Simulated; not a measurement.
# Notes on BiTeP

```
Te P Bi
1.0
     4.08091    0.00057   -0.00027
    -2.03996    3.53298   -0.00273
    -0.00043   -0.00520    6.42009
Te P Bi
1 1 1
Direct
  0.69742 0.27752 0.44250
  0.37042 0.70268 0.71070
  0.03922 0.01362 0.03908
```

Method: PBE, no spin polarisation; PAW, plane waves to 420 eV, 5×5×3 Γ-centred mesh, fermi-dirac occupations (width 0.1 eV), atoms fixed.

**Question.** What does the stress say?

**Answer.** The pressure is -5.5 GPa (compression positive), so with the atoms held at these fractions the cell would first shrink. The principal stresses -7.9, -5.3, -3.5 GPa differ, so its shape would change too.

**Question.** Metal or insulator?

**Answer.** It is a metal, with about 2.8 states/eV a cell as the mean within 0.25 eV of the Fermi level, mostly Bi p (38 %), Te p (32 %) and P p (23 %).

**Question.** Give the Bader charges.

**Answer.** Bader charges in e: Bi +0.37, Te -0.01, P -0.37. In the mean Bi gives up most and P takes most.

**Question.** Where is the largest force?

**Answer.** The largest is on Bi3: 0.52 eV/Å, components (0.10, -0.17, -0.48). It makes 30° with the line to a nearest neighbour, P2 at 3.10 Å, pointing towards it.

Origin: a cell with some sites substituted, so it need not be a known compound. Caveats: many states at the Fermi level without spin polarisation, so a magnetic state may lie lower; the k mesh is coarse if the cell is a metal.

Run time: the run behind this (3 atoms in its input) took 24 s of wall time on 2 threads (processor not recorded). The program was a development build.
